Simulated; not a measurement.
Theory: DFT PBE, scalar-relativistic, plane waves, PAW. Several structures of Mg3S2 were relaxed, and the powder pattern of one of them was computed from 10° to 70° in 2θ (λ = 1.5406 Å; lines under 1 % are left out).

Cu Kα1 powder pattern (kinematic, no thermal factors).
| 2θ (°) | relative intensity |
| --- | --- |
| 16.89 | 33 |
| 21.15 | 15 |
| 25.45 | 60 |
| 29.46 | 25 |
| 30.70 | 85 |
| 32.18 | 93 |
| 36.55 | 100 |
| 39.32 | 20 |
| 42.39 | 2 |
| 43.07 | 58 |
| 45.71 | 25 |
| 47.63 | 18 |
| 49.28 | 27 |
| 52.26 | 40 |
| 52.28 | 26 |
| 52.47 | 33 |
| 53.05 | 39 |
| 55.34 | 2 |
| 59.01 | 8 |
| 61.14 | 8 |
| 61.15 | 4 |
| 61.32 | 8 |
| 62.71 | 3 |
| 63.92 | 10 |
| 65.46 | 7 |
| 69.97 | 21 |

Problem. Which structure gives it?
A.

```
Mg S
1.0
     6.05840    0.00000    0.00000
    -3.02920    5.24673    0.00000
     0.00000    0.00000    6.99361
Mg S
6 4
Direct
  0.72266 0.64310 0.25000
  0.64310 0.92043 0.75000
  0.92043 0.27734 0.25000
  0.07957 0.72266 0.75000
  0.27734 0.35690 0.75000
  0.35690 0.07957 0.25000
  0.66667 0.33333 0.75000
  0.33333 0.66667 0.25000
  0.00000 0.00000 0.50000
  0.00000 0.00000 0.00000
```

B.

```
Mg S
1.0
    -1.81090    1.81090    7.61478
     1.81090   -1.81090    7.61478
     1.81090    1.81090   -7.61478
Mg S
3 2
Direct
  0.00000 0.00000 0.00000
  0.34612 0.34612 0.00000
  0.65389 0.65389 0.00000
  0.16691 0.16691 0.00000
  0.83309 0.83309 0.00000
```

C.

```
Mg S
1.0
     1.83049    1.05683    8.57661
    -1.83049    1.05683    8.57661
     0.00000   -2.11366    8.57661
Mg S
3 2
Direct
  0.00000 0.00000 0.00000
  0.21537 0.21537 0.21537
  0.78463 0.78463 0.78463
  0.39249 0.39249 0.39249
  0.60751 0.60751 0.60751
```

Solution. A. Its strongest line, at 2θ = 36.55°, has d = λ/(2 sin θ) = 2.456 Å and is the (2 0 1) reflection of the conventional P6_3/m cell with a = 6.058 Å, c = 6.994 Å. The others have their strongest lines at 35.0° (B); 33.2° (C).

The cells needn't be stable.
